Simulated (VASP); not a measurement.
# AlH3: relaxation of cell and atoms with PBE

Crystal: AlH3.

```
CELL_PARAMETERS angstrom
4.74231 0.00000 0.00000
0.00000 4.74231 0.00000
0.00000 0.00000 3.43578
ATOMIC_POSITIONS crystal
Al 0.50000 0.50000 0.00000
Al 0.00000 0.00000 0.00000
H 0.80538 0.30538 0.00000
H 0.69462 0.80538 0.00000
H 0.50000 0.50000 0.50000
H 0.19462 0.69462 0.00000
H 0.30538 0.19462 0.00000
H 0.00000 0.00000 0.50000
```

The cell was built by a generator and needn't be a form met in nature.

- Program: VASP 6.6.1
- Task: relaxation of cell and atoms
- Functional: PBE
- Potentials or basis: VASP PAW PBE potentials, release 64 (Al, H)
- Cutoff: 600 eV
- k mesh: 6 × 6 × 8
- Occupations: gaussian, width 0.02 eV
- Spin: no spin polarisation
- Dipole correction: no
- Further INCAR settings: ALGO = Normal; EDIFF = 1e-06; IBRION = 2; EDIFFG = -0.01; NSW = 100; ISIF = 3

The relaxed volume is 9.52 Å³/atom, the relaxed cell is a = 4.712 Å, b = 4.712 Å, c = 3.431 Å, α = 90.00°, β = 90.00°, γ = 90.00° and the space group after relaxing (to 0.05 Å) is P4/mbm (No. 127). The energy gained by relaxing is 0.3 meV/atom. The ionic steps are 11, the pressure after relaxing is 0.0 GPa and the band gap on the k mesh is 0.81 eV, indirect (least direct gap 1.46 eV).

Step by step:
```csv
step,energy change (eV),largest force (eV/Å),pressure (GPa),volume (Å³)
1,0.0000,0.0149,-0.29,77.27
2,-0.0003,0.0175,-0.15,77.07
3,-0.0005,0.0210,0.05,76.82
4,-0.0006,0.0200,0.04,76.80
5,-0.0009,0.0168,0.03,76.75
6,-0.0014,0.0101,-0.01,76.65
7,-0.0016,0.0050,-0.08,76.44
8,-0.0016,0.0001,-0.06,76.50
9,-0.0018,0.0001,-0.05,76.47
10,-0.0020,0.0003,-0.04,76.37
11,-0.0022,0.0011,0.00,76.18
```

Final structure:
```
Al H
1.0
     4.71235    0.00000    0.00000
     0.00000    4.71235    0.00000
     0.00000    0.00000    3.43053
Al H
2 6
Direct
  0.50000 0.50000 0.00000
  0.00000 0.00000 0.00000
  0.81204 0.31204 0.00000
  0.68796 0.81204 0.00000
  0.50000 0.50000 0.50000
  0.18796 0.68796 0.00000
  0.31204 0.18796 0.00000
  0.00000 0.00000 0.50000
```

Levels at points of the mesh, in eV from the valence-band top:
```tsv
k point	band 4	band 5	band 6	band 7	band 8	band 9
(0.00, 0.00, 0.00)	-3.62	-1.07	-0.62	4.84	5.14	5.36
(0.50, 0.00, 0.00)	-2.55	-1.54	-1.54	5.10	5.10	6.34
(0.50, 0.50, 0.00)	-4.83	0.00	0.00	6.72	6.72	7.29
(0.00, 0.00, 0.50)	-3.01	-3.01	-0.65	0.81	5.82	5.82
(0.50, 0.00, 0.50)	-3.91	-1.95	-1.95	3.50	3.50	5.94
(0.50, 0.50, 0.50)	-4.11	-3.79	-3.79	3.95	3.95	6.60
```

Run time: 120 s on 1 thread of AMD EPYC 9R45 (Zen 5), with other jobs on the host, peak memory 0.18 GiB.

A k mesh can miss the band edges.
